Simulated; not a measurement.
Method: DFT PBE, scalar-relativistic, plane waves, PAW. The final run on the 3-atom cell used 420 eV, a Γ-centred 14×14×12 mesh, 0.10 eV smearing and collinear spin.

Formation energies are uncorrected and count from the elements' standard states at the same level.

Q: Suggest a trial structure for a tetragonal metal that holds O and 1 more element, with a formation energy near −0.15 eV/atom, about 18 Å³ per atom and a net moment near 0.8 μB per atom, in a cell of 3 atoms. Its symmetry should be P4/mmm (No. 123).

A: NiO2, space group P4/mmm (No. 123). Ni has 4 O at 1.77 Å; O is surrounded by 2 Ni at 1.77 Å.

```yaml
crystal:
  lattice:
    - [3.53197, 0.00000, 0.00000]
    - [0.00000, 3.53197, 0.00000]
    - [0.00000, 0.00000, 4.22167]
  atoms:
    - { symbol: Ni, position: [0.00000, 0.00000, 0.00000] }
    - { symbol: O, position: [0.50000, 0.00000, 0.00000] }
    - { symbol: O, position: [0.00000, 0.50000, 0.00000] }
```

* Volume per atom: 17.6 Å³
* Density: 2.9 g/cm³
* Energy over the elements: −0.15 eV/atom
* Gap on the 14×14×12 mesh of the 3-atom cell: 0 eV (a metal)
* Net moment per atom: 0.79 μB
* Moment by site: Ni 1.0; O 0.6 (×2) μB

It was reached by relaxing an invented guess, and it needn't be the stable form of this composition. The answer needn't be unique; the calculation gave this one.

Weakly bound directions are ill-defined at this level, which has no dispersion term. In such compounds of Ni a zero gap at this level may well be an artefact, since no Hubbard U is applied. Another magnetic order may lie lower. A structure relaxed within its symmetry needn't be a true minimum. Site moments count only spheres around the atoms; the net moment includes the space between them.

Wall times with 3 atoms in the input, where recorded: PBE single point, 3.5 s; PBE cell relaxation (3 runs), 14 s to 9.2 min each. They ran on one thread of Intel Xeon Platinum 8375C (Ice Lake). Launch command: `dft run input.yaml --threads 1 --pin off --max-ram 2048MiB --backend cpu --events-out ev --progress --plain --runs-dir out`. This isn't a like-for-like benchmark. The hosts were shared, so the times are rough. The program was a development build.
